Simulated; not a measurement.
## Structure relaxation of CsAl2

Theory: DFT PBE, scalar-relativistic, plane waves, PAW. Cutoff 420 eV, Γ-centred k mesh, Gaussian smearing, no spin polarisation in the final step.

The start puts CsAl2 on the sites of a reported MgGa2 cell (P6_3/mmc, No. 194), with Cs in place of Mg, Al in place of Ga, at a guessed volume.

```
CELL_PARAMETERS angstrom
4.83216 0.00000 0.00000
-2.41608 4.18477 0.00000
0.00000 0.00000 7.76839
ATOMIC_POSITIONS crystal
Cs 0.00000 0.00000 0.25000
Cs 0.00000 0.00000 0.75000
Al 0.33333 0.66667 0.45000
Al 0.66667 0.33333 0.95000
Al 0.33333 0.66667 0.05000
Al 0.66667 0.33333 0.55000
```

Cell and atoms relax at zero pressure; the relaxation can't lower the symmetry of the start. After a coarse first stage the cell is made exact in the group found at 0.06 Å.

The zero of energy is the elements' standard structures at the same level; no fitted shifts are applied.

**Question.** Describe the relaxed structure.

**Answer.** It ends in P6/mmm (No. 191). The result has the AlB2 structure. Conventional cell: a = 4.545 Å, c = 6.329 Å. Around Cs lie 12 Al at 4.11 Å and 6 Cs at 4.54 Å; Al is coordinated by 3 Al at 2.62 Å.

```cif
data_structure
_symmetry_space_group_name_H-M 'P6/mmm'
_symmetry_Int_Tables_number 191
_cell_length_a 4.5447
_cell_length_b 4.5447
_cell_length_c 6.3288
_cell_angle_alpha 90.000
_cell_angle_beta 90.000
_cell_angle_gamma 120.000
_cell_volume 113.21
loop_
_atom_site_label
_atom_site_type_symbol
_atom_site_symmetry_multiplicity
_atom_site_Wyckoff_symbol
_atom_site_fract_x
_atom_site_fract_y
_atom_site_fract_z
_atom_site_occupancy
Cs1 Cs 1 b 0.00000 0.00000 0.50000 1
Al1 Al 2 c 0.33333 0.66667 0.00000 1
```

**Question.** What are its volume, energy, density and gap?

**Answer.** The volume per atom is 37.74 Å³, the density is 2.74 g/cm³ and the energy over the elements is 0.27 eV/atom. The gap on the 12×12×8 mesh is 0 eV (a metal).

The final run used a 12×12×8 mesh on its 3-atom cell and 0.10 eV smearing. The k mesh leaves about 4 meV/atom of noise in metals. Symmetry constrained the relaxation, so the result can be a saddle point.

Cost: 3 runs of about 1.9 core-minutes in all, on Arm Neoverse V1 (shared hosts).